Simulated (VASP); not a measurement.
Crystal: GeH.

```
Ge H
1.0
     3.98656    0.00000    0.00000
    -1.99328    3.45246    0.00000
     0.00000    0.00000    4.70376
Ge H
2 2
Direct
  0.33333 0.66667 0.57691
  0.66667 0.33333 0.42309
  0.33333 0.66667 0.90545
  0.66667 0.33333 0.09455
```

Measurements of this composition are mostly on another form, of space group No. 186.

Base run:

```yaml
Program: VASP 6.6.1
Functional: HSE06
Potentials_or_basis: VASP PAW PBE potentials, release 64 (Ge_d, H)
Cutoff: 520 eV
k_mesh: 6 × 6 × 4
Occupations: gaussian, width 0.05 eV
Spin: no spin polarisation
```

Its results: band gap on the k mesh 1.88 eV, direct; pressure 1.8 GPa; largest force 0.298 eV/Å.

Question: The run is repeated on the same cell with these changes: functional from HSE06 to LDA; potentials or basis from VASP PAW PBE potentials, release 64 (Ge_d, H) to VASP PAW LDA potentials, release 64 (Ge_d, H). What comes out?

Answer: Band gap on the k mesh 0.89 eV, direct; pressure -0.3 GPa; largest force 0.020 eV/Å.

Caveats: the PAW data sets were made with another functional, which shifts forces and pressure a little (some runs).

A k mesh can miss the band edges.

Wall time of the runs with 4 atoms in the input: LDA single point, 16 s; HSE06 single point, 40 min. They ran on one MPI rank of Intel Xeon Platinum 8488C (Sapphire Rapids). Launch command: `mpirun -np 1 vasp_std > vasp.out`. Each time covers all that its run computed. The hosts were shared with other jobs, which can slow a run.
